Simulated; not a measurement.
Method: DFT PBE, scalar-relativistic, plane waves, PAW. Settings: cutoff 420 eV, Γ-centred meshes spaced at most about 0.3 Å⁻¹, and about 0.25 Å⁻¹ or finer for metals (2π included), Gaussian smearing. No spin polarisation.

These are static total energies at zero pressure.

Compare these two cells of Na2ZrO2, each relaxed at this level.

A.

```yaml
crystal:
  lattice:
    - [3.20749, 0.00000, 0.00000]
    - [-1.60375, 2.77777, 0.00000]
    - [0.00000, 0.00000, 8.89752]
  atoms:
    - { symbol: Na, position: [0.33333, 0.66667, 0.67577] }
    - { symbol: Na, position: [0.66667, 0.33333, 0.32423] }
    - { symbol: Zr, position: [0.00000, 0.00000, 0.00000] }
    - { symbol: O, position: [0.66667, 0.33333, 0.86041] }
    - { symbol: O, position: [0.33333, 0.66667, 0.13959] }
```

B.

```yaml
crystal:
  lattice:
    - [1.60380, 0.92596, 8.90377]
    - [-1.60380, 0.92596, 8.90377]
    - [0.00000, -1.85191, 8.90377]
  atoms:
    - { symbol: Na, position: [0.72538, 0.72538, 0.72538] }
    - { symbol: Na, position: [0.27462, 0.27462, 0.27462] }
    - { symbol: Zr, position: [0.50000, 0.50000, 0.50000] }
    - { symbol: O, position: [0.12017, 0.12017, 0.12017] }
    - { symbol: O, position: [0.87983, 0.87983, 0.87983] }
```

Problem. Which would you expect to be lower, and how large is the difference?

Solution. They are level within the accuracy (under 1 meV/atom apart). A has space group P-3m1 (No. 164), 15.9 Å³/atom and no gap on its mesh; B has space group R-3m (No. 166), 15.9 Å³/atom and no gap. Counting O atoms around Na and Zr (those within 1.25 times the shortest such distance or 1.15 times the sum of covalent radii, 1.27 where that leaves under three), A and B both have Na 3, Zr 6. Both come from invented guesses.

The k mesh leaves some 4 meV/atom of noise in the energy of each metallic cell. Cells relaxed within their symmetry can be saddle points.
